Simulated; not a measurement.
# Al8GaSb10: the cost of one run

Program: an electronic-structure code. Level of theory: DFT PBE, scalar-relativistic, plane waves, PAW. These are calculated values, not measurements.

1 further run of the same task is left out (set aside as unsound or not needed). Runs told in other sessions of the task aren't counted.

## Step 1: The structure to begin with

It takes space group Imm2 (No. 44, orthorhombic). The conventional cell has a = 4.401 Å, b = 22.003 Å, c = 6.221 Å, α = 90.00°, β = 90.00°, γ = 90.00°. Al (site symmetry m) is surrounded by 4 Sb at 2.69 to 2.70 Å. Around Ga (site symmetry mm2) lie 4 Sb at 2.69 Å. Around Sb (site symmetry mm2) lie 2 Ga at 2.69 Å and 2 Al at 2.69 Å. Sb (site symmetry m) has 1 Ga at 2.69 Å and 3 Al at 2.69 to 2.70 Å in its first shell of neighbours. Sb (site symmetry m) has 4 Al at 2.69 to 2.70 Å in its first shell of neighbours.

As a file:

```cif
data_structure
_symmetry_space_group_name_H-M 'Imm2'
_symmetry_Int_Tables_number 44
_cell_length_a 4.4014
_cell_length_b 22.0030
_cell_length_c 6.2212
_cell_angle_alpha 90.000
_cell_angle_beta 90.000
_cell_angle_gamma 90.000
_cell_volume 602.49
loop_
_atom_site_label
_atom_site_type_symbol
_atom_site_symmetry_multiplicity
_atom_site_Wyckoff_symbol
_atom_site_fract_x
_atom_site_fract_y
_atom_site_fract_z
_atom_site_occupancy
Al1 Al 4 d 0.50000 0.09989 0.49998 1
Al2 Al 4 d 0.00000 0.19987 0.00021 1
Ga1 Ga 2 a 0.00000 0.00000 0.99983 1
Sb1 Sb 2 b 0.50000 0.00000 0.24954 1
Sb2 Sb 4 d 0.00000 0.09986 0.74993 1
Sb3 Sb 4 d 0.50000 0.20005 0.25020 1
```

It goes back to an entry of the Materials Project, which need not be the stable form.

It is the result of an earlier relaxation at this level (volume 30.12 Å³/atom; gap on the mesh: 0.90 eV).

Its energy, with the smearing taken to zero, is -38357.1750 eV for the 10-atom cell on a 8×8×8 mesh; differences below count from it.

## Step 2: Next cell: 1 of 2 Ga atoms taken out at random

From a supercell with 2 Ga sites, 1 are emptied at random; the cell stays neutral and all atoms are shaken by 0.02 Å.

The cell holds 8 Al, 1 Ga, 10 Sb: a = 7.621 Å, b = 7.621 Å, c = 11.643 Å, α = 83.75°, β = 70.90°, γ = 70.56°.

## Step 3: Relaxation without symmetry, coarse mesh

A cheap relaxation: coarse mesh, no symmetry, loose thresholds.

input.yaml reads:

```yaml
crystal:
  lattice:
    - [4.4013881231, 0.0, -6.2212132974]
    - [-4.4013881231, 0.0, -6.2212132974]
    - [2.2006940615, 11.0015175981, -3.1106066487]
  atoms:
    - { symbol: Al, position: [0.398895801, 0.9989385022, 0.200611697] }
    - { symbol: Al, position: [0.9000806002, 0.5021977143, 0.1981490031] }
    - { symbol: Al, position: [0.302246554, 0.5008368194, 0.4003030098] }
    - { symbol: Al, position: [0.7979160843, 0.9961290807, 0.40148231] }
    - { symbol: Al, position: [0.7010182247, 0.5018544447, 0.5986325626] }
    - { symbol: Al, position: [0.1988129939, 0.9994077791, 0.5981532466] }
    - { symbol: Al, position: [0.5972305507, 0.0019565585, 0.801780659] }
    - { symbol: Al, position: [0.0991939411, 0.5011947533, 0.7998504714] }
    - { symbol: Ga, position: [0.9987032367, 0.9986901856, 0.0008491488] }
    - { symbol: Sb, position: [0.6219107143, 0.1277730985, 0.0026498471] }
    - { symbol: Sb, position: [0.1228982113, 0.6234440981, 0.0010676264] }
    - { symbol: Sb, position: [0.0234332761, 0.1304096225, 0.2013796756] }
    - { symbol: Sb, position: [0.5249193404, 0.6263731484, 0.1963439096] }
    - { symbol: Sb, position: [0.4284510335, 0.1206641444, 0.3986388384] }
    - { symbol: Sb, position: [0.9275307889, 0.6247794857, 0.4014267797] }
    - { symbol: Sb, position: [0.8253628467, 0.1245979697, 0.6014038326] }
    - { symbol: Sb, position: [0.3291840307, 0.6231260274, 0.6013571706] }
    - { symbol: Sb, position: [0.2327258046, 0.1193633515, 0.8006158027] }
    - { symbol: Sb, position: [0.721882864, 0.6211982286, 0.8005188574] }
  symmetry: { detect: false }
basis:
  ecutwfc: 420
kpoints:
  mp_grid: { grid: [2, 2, 2], shift: [0.5, 0.5, 0.5] }
hamiltonian:
  xc: pbe
scf:
  occupations: { method: gaussian, width: 0.1 }
  lower_state_search: "off"
output:
  forces: true
  stress: true
  eigenvalues: true
relax:
  adjacent_minimum: "off"
  f_tol: 0.04
  max_steps: 50
  cell: { stress_tol: 0.3 }
```

The run is started by

```console
> dft run input.yaml --threads 4 --pin off --max-ram 9216MiB --backend cpu --events-out ev --progress --plain --runs-dir out
```

**Question.** How long does this run take on 4 threads of Intel Xeon 6975P-C (Granite Rapids), shared host, and how much memory does it need?

About 54 s, with a peak of 1.6 GiB.
